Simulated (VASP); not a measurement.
From an unnamed-code input to VASP: CdO (wurtzite)

Unnamed-code input

```yaml
crystal:
  lattice:
    - [3.6500695553, 0.0, 0.0]
    - [-1.8250347777, 3.1610529605, 0.0]
    - [0.0, 0.0, 5.6349864487]
  atoms:
    - { symbol: Cd, position: [0.3333333333, 0.6666666667, -0.0094810894] }
    - { symbol: Cd, position: [0.6666666667, 0.3333333333, 0.4905189106] }
    - { symbol: O, position: [0.3333333333, 0.6666666667, 0.3844810894] }
    - { symbol: O, position: [0.6666666667, 0.3333333333, 0.8844810894] }
kpoints:
  mp_grid: { grid: [12, 12, 4] }
  band_path:
    path:
      - [[0.0, 0.0, 0.0], [0.5, 0.0, 0.0], [0.3333333333, 0.3333333333, 0.0], [0.0, 0.0, 0.0], [0.0, 0.0, 0.5], [0.5, 0.0, 0.5], [0.3333333333, 0.3333333333, 0.5], [0.0, 0.0, 0.5]]
      - [[0.5, 0.0, 0.5], [0.5, 0.0, 0.0]]
      - [[0.3333333333, 0.3333333333, 0.0], [0.3333333333, 0.3333333333, 0.5]]
    npoints: 10
hamiltonian:
  xc: pbe
scf:
  occupations: { method: fermi_dirac, width: 0.02 }
  n_extra_bands: 5
output:
  forces: true
  stress: true
  eigenvalues: true
```

Which VASP files do the same job?



INCAR

```
ENCUT = 520
EDIFF = 1E-7
ISIF = 2
GGA = PE
NELM = 120
ISMEAR = -1
SIGMA = 0.02
NBANDS = 26
PREC = Accurate
LWAVE = .FALSE.
NSW = 0
LREAL = .FALSE.
LCHARG = .FALSE.
IBRION = -1
LASPH = .TRUE.
```

KPOINTS

```
KPOINTS created by Atomic Simulation Environment
0
Gamma
12 12 4
0 0 0
```

KPOINTS_OPT

```
special points
6
Reciprocal
0.0000000000 0.0000000000 0.0000000000 1
0.5000000000 0.0000000000 0.0000000000 1
0.3333333333 0.3333333333 0.0000000000 1
0.0000000000 0.0000000000 0.5000000000 1
0.5000000000 0.0000000000 0.5000000000 1
0.3333333333 0.3333333333 0.5000000000 1
```

POSCAR

```
Cd O
 1.0000000000000000
     3.6500695553476050    0.0000000000000000    0.0000000000000000
    -1.8250347776738025    3.1610529605111957   -0.0000000000000000
     0.0000000000000000   -0.0000000000000000    5.6349864486983483
 Cd  O
   2   2
Cartesian
 -0.0000000000000001  2.1073686403407970 -0.0534258102472700
  1.8250347776738018  1.0536843201703985  2.7640674141019046
 -0.0000000000000001  2.1073686403407970  2.1665457285091505
  1.8250347776738018  1.0536843201703985  4.9840389528583247
```

VASP ran with the recommended PBE PAW datasets (36 valence electrons in the cell). Other inputs would serve too.

```tsv
	unnamed code	VASP
gap between bands v and c	0.00 eV	0.00 eV
least direct gap	0.00 eV	0.00 eV
pressure	3.7 GPa	5.0 GPa
```

Each program uses its own PAW datasets. VASP's cell holds 36 valence electrons and the unnamed code's 52. The unnamed code's stress includes a Pulay correction; VASP's doesn't. The unnamed code solved a whole band path, VASP its corner points and band edges.

Cost: the PBE single point behind this (4 atoms in its input) took 91 s of wall time on one MPI rank of Intel Xeon Platinum 8488C. Command: `mpirun -np 1 vasp_std`. The host was shared, so the time is rough.
